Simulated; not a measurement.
**Structure optimisation: palladium, dhcp**

Theory: DFT, revPBE, plane waves (420 eV) with PAW, scalar-relativistic. The PAW files were generated under PBE, with cores re-solved for the functional.

k-point mesh 13×13×4, Fermi-Dirac smearing 0.1 eV, no spin polarisation. Cell and atoms relax.

Starting structure:

```cif
data_structure
_symmetry_space_group_name_H-M 'P 1'
_symmetry_Int_Tables_number 1
_cell_length_a 2.7505
_cell_length_b 2.7505
_cell_length_c 8.9831
_cell_angle_alpha 90.000
_cell_angle_beta 90.000
_cell_angle_gamma 120.000
_cell_volume 58.85
loop_
_atom_site_label
_atom_site_type_symbol
_atom_site_fract_x
_atom_site_fract_y
_atom_site_fract_z
_atom_site_occupancy
Pd1 Pd 0.00000 0.00000 0.00000 1
Pd2 Pd 0.00000 0.00000 0.50000 1
Pd3 Pd 0.33333 0.66667 0.25000 1
Pd4 Pd 0.66667 0.33333 0.75000 1
```

Problem. What cell does the relaxation end in?

Solution. P6_3/mmc with a = 2.803 Å, c = 9.236 Å (c/a = 3.296); 15.71 Å³ per atom against 14.71 at the start (6.7 %).

Problem. How much energy does the relaxation gain?

Solution. 34.5 meV per atom.

The revPBE relaxation behind this (4 atoms in its input) took 24 s of wall time on 2 threads (processor not recorded). The program was a development build.
